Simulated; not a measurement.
**Polymorphs and borrowed structures of RbAsS3**

RbAsS3 was placed in 6 structures, borrowed from other compounds or built from prototypes, and relaxed with PBEsol and then r2SCAN+rVV10 in a plane-wave code, symmetry kept. Energies are static, from a final single point; gaps are the least over its mesh and special points. Computed values alone, no measurements; non-magnetic cells, some hypothetical.

| start | ends in | volume (Å³/atom) | energy, r2SCAN+rVV10 (meV/atom) | gap, r2SCAN+rVV10 (eV) | shaken (PBEsol) |
| --- | --- | --- | --- | --- | --- |
| NaNbO3 type (No. 148) | R-3 | 25.39 | 150 | 0.73 | not tested |
| SrTiO3 type (No. 140) | Pm-3m | 23.09 | 291 | metal | not tested |
| KZnF3 type (No. 221) | Pm-3m | 23.01 | 288 | metal | falls 307 meV |
| BiSbTe3 type (No. 160) | R3m | 22.99 | 413 | metal | not tested |
| KNbO3 type (No. 160) | R3m | 30.12 | 0 | 1.03 | distorts, same energy |
| NaNbO3 type (No. 161) | R3c | 30.12 | 0 | 1.07 | not tested |

Energies count from the lowest cell; the last column tells what a randomly displaced small cell does when relaxed without symmetry, which tests only the distortions that fit it.

The two lowest cells, from KNbO3 type (No. 160) and NaNbO3 type (No. 161), differ by 0 meV an atom, too little for a functional to decide. With PBEsol alone and the shaken cells counted, the lowest of the cells computed is the shaken one from KZnF3 type (No. 221) (P1), about 97 meV an atom below the lowest symmetric cell, that from NaNbO3 type (No. 161). Other structures, not tried here, could lie lower.

The start from SrTiO3 type (No. 140) relaxes into the same structure as KZnF3 type (No. 221). The cells shaken are PBEsol's, whose volumes can differ from those tabled by ten per cent. The falls are PBEsol's, in meV an atom on the shaken cell's own mesh; a cell that falls isn't a minimum, and its place in the table may change once it distorts.

The cells in order of energy (the first three):
- KNbO3 type (No. 160): R3m, 30.12 Å³ an atom. Around Rb lie 9 S at 3.57–3.61 Å; around As lie 3 S at 2.07 Å; around S lie 1 As at 2.07 Å and 3 Rb at 3.57–3.61 Å.
- NaNbO3 type (No. 161): R3c, 30.12 Å³ an atom. Rb is surrounded by 9 S at 3.50–3.65 Å; As is surrounded by 3 S at 2.07 Å; S is surrounded by 1 As at 2.07 Å and 3 Rb at 3.50–3.65 Å.
- NaNbO3 type (No. 148): R-3, 25.39 Å³ an atom. Rb has 6 S at 3.17–3.40 Å; As has 6 S at 2.37 Å; S has 2 As at 2.37 Å and 2 Rb at 3.17–3.40 Å.

The lowest symmetric cell:
```xyz
5
Lattice="3.5391 2.0433 3.4708 -3.5391 2.0433 3.4708 0.0000 -4.0866 3.4708" Properties=species:S:1:pos:R:3 pbc="T T T"
Rb    0.0000    0.0000   10.2435
As    0.0000    0.0000    6.1933
S     1.7898    1.0333    6.2994
S    -1.7898    1.0333    6.2994
S     0.0000   -2.0667    6.2994
```

Spin-orbit coupling is left out.

Wall time of the runs with 5 to 10 atoms in the input: r2SCAN+rVV10 single point (6 runs), 13 to 60 s each; PBEsol relaxation (8 runs), 16 s to 13 min each; r2SCAN+rVV10 relaxation (6 runs), 41 s to 4.5 min each. They ran on 2 to 4 threads of various AMD EPYC and Arm Neoverse processors. Launch command of the longest: `dft run input.yaml --threads 2 --pin off --max-ram 2211MiB --backend cpu --events-out ev --progress --plain --runs-dir out`. The times give a sense of scale, and aren't a controlled comparison. The hosts were shared with other jobs. The program was a development build.
